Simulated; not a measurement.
TaGe₃W₂ under compression: one row to predict

The structure comes from a proposed guess, relaxed at this level; another structure or a mixture of phases may lie lower.

Computed with DFT PBE, scalar-relativistic, plane waves, PAW. Plane waves to 420 eV, a 6×6×4 mesh through Γ for the 12-atom cell and 0.10 eV Gaussian smearing; no spin polarisation.

```cif
data_structure
_symmetry_space_group_name_H-M 'P6_3/mcm'
_symmetry_Int_Tables_number 193
_cell_length_a 5.4259
_cell_length_b 5.4259
_cell_length_c 7.6811
_cell_angle_alpha 90.000
_cell_angle_beta 90.000
_cell_angle_gamma 120.000
_cell_volume 195.84
loop_
_atom_site_label
_atom_site_type_symbol
_atom_site_symmetry_multiplicity
_atom_site_Wyckoff_symbol
_atom_site_fract_x
_atom_site_fract_y
_atom_site_fract_z
_atom_site_occupancy
Ta1 Ta 2 b 0.00000 0.00000 0.50000 1
Ge1 Ge 6 g 0.33970 0.00000 0.25000 1
W1 W 4 d 0.66667 0.33333 0.50000 1
```

The cell was set to several volumes, with shape and atoms relaxed at each where symmetry leaves them free. Pressure is positive in compression, and energies count from the lowest row. No row has a gap on its mesh.

| row | V (Å³/atom) | P (GPa) | ΔE (meV/atom) |
| --- | --- | --- | --- |
| 1 | 14.361 | 30.56 | 164.7 |
| 2 | 14.851 | ? | ? |
| 3 | 15.341 | 12.56 | 35.7 |
| 4 | 15.830 | 5.65 | 8.4 |
| 5 | 16.320 | 0.00 | 0.0 |
| 6 | 16.809 | -4.21 | 7.2 |
| 7 | 17.299 | -8.11 | 26.0 |
| 8 | 17.952 | -12.63 | 68.9 |

**Question.** Find B = −V·ΔP/ΔV from rows 4 and 6 and from rows 1 and 3, and from the two its slope B′ and its value B0 at zero pressure.

**Answer.** Rows 4 and 6 give −(15.830 + 16.809)/2 × (-4.21 − (5.65))/(16.809 − 15.830) = 164.4 GPa at a mean pressure of 0.72 GPa. Rows 1 and 3 give −(14.361 + 15.341)/2 × (12.56 − (30.56))/(15.341 − 14.361) = 272.8 GPa at a mean pressure of 21.56 GPa. So B′ = (272.8 − 164.4)/(21.56 − (0.72)) = 5.20 and B0 = 164.4 − 5.20 × (0.72) = 160.7 GPa. A third-order Birch–Murnaghan fit to all the energies gives B0 = 168.2 GPa and B′ = 5.5.

**Question.** Estimate the pressure and energy of row 2.

**Answer.** From row 5, V0 = 16.320 × (1 + (0.00)/160.7) = 16.320 Å³/atom. Murnaghan's form P = (B0/B′)·[(V0/V)^B′ − 1] gives (160.7/5.20) × [(16.320/14.851)^5.20 − 1] = 19.57 GPa; the computed pressure is 20.83 GPa, so the estimate is off by -1.26 GPa. The work of compression from row 3, with the mean of the two pressures, gives ΔE = 35.7 + (19.57 + 12.56)/2 × (15.341 − 14.851)/160.2 × 1000 = 84.8 meV/atom (1 eV/Å³ = 160.2 GPa); the computed value is 86.4 meV/atom.

Spin–orbit coupling, which can matter for Ta and W, is left out. All volumes keep the k mesh of the relaxed cell. A later test with randomly moved atoms came back to the same energy, though modes that don't fit the test's cell weren't probed.

Wall times with 12 atoms in the input, where recorded: PBE fixed-volume relaxation (7 runs), 41 to 96 s each; PBE cell relaxation (2 runs), 73 to 78 s each. They ran on one thread of Intel Xeon 6975P-C (Granite Rapids). Launch command: `dft run input.yaml --threads 1 --pin off --max-ram 2560MiB --backend cpu --events-out ev --progress --plain --runs-dir out`. This isn't a like-for-like benchmark. The hosts were shared with other jobs. The program was a development build.
